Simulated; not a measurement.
# NiSe2: a single-point run

The task is a single-point run on NiSe2. The structure is shown as the input types it. The cell is built on a prototype (3R-MoS2 type) and needn't be the phase found in nature.

Program: an electronic-structure code. Level of theory: density functional or hybrid calculation with the settings of its input, plane waves (as first typed). These are calculated values, not measurements.

3 further runs of the same task are left out: 3 that didn't finish.

## (1) The system as given

Symmetry: R3m, No. 160, trigonal system. Conventional cell: a = 3.475 Å, b = 3.475 Å, c = 16.284 Å, α = 90.00°, β = 90.00°, γ = 120.00°. Around Ni (site symmetry 3m) lie 6 Se at 2.39 to 2.40 Å. Se (site symmetry 3m) has 3 Ni at 2.40 Å and 1 Se at 2.62 Å as nearest neighbours. Around Se (site symmetry 3m) lie 3 Ni at 2.39 Å and 1 Se at 2.62 Å.

Coordinates:

```
Ni Se
1.0
     1.73760    1.00320    5.42796
    -1.73760    1.00320    5.42796
     0.00000   -2.00641    5.42796
Ni Se
1 2
Direct
  0.99978 0.99978 0.99978
  0.41397 0.41397 0.41397
  0.25292 0.25292 0.25292
```

## (2) The run

File input.yaml:

```yaml
crystal:
  lattice:
    - [1.7376013494, 1.0032046068, 5.427963696]
    - [-1.7376013494, 1.0032046068, 5.427963696]
    - [0.0, -2.0064092136, 5.427963696]
  atoms:
    - { symbol: Ni, position: [-0.0002246, -0.0002246, -0.0002246] }
    - { symbol: Se, position: [0.4139709119, 0.4139709119, 0.4139709119] }
    - { symbol: Se, position: [0.2529203547, 0.2529203547, 0.2529203547] }
kpoints:
  mp_grid: { grid: [6, 6, 6] }
hamiltonian:
  xc: pbe
scf:
  occupations: { method: fermi_dirac, width: 0.02 }
  n_extra_bands: 4
  max_iter: 75
output:
  forces: true
  stress: true
  eigenvalues: true
basis:
  ecutwfc: 80
```

On the command line:

```bash
> dft run input.yaml --threads 4 --pin off --max-ram 3686MiB --backend cpu --events-out ev --progress --plain --runs-dir out
```

What happens when this is run?

The run converged and reported no error, with warnings (cutoff below recommended). It gives a pressure of 643 GPa and a largest force of 20.0 eV/Å, which is large; a structure far from rest gives such values too, whatever the setting.

Look at the input: basis.ecutwfc is 80. The basis cutoff is far too low: the plane waves can't represent the orbitals near the cores. The potentials' recommended cutoff is 420 eV.

To check: delete basis.ecutwfc (the default then holds).

Timing: of two timed runs behind this (inputs of 3 atoms), the shorter took 1.6 s of wall time and the longer 3 s, on 4 threads (processor not recorded). Of these: PBE single point, 3 s. The program was a development build.
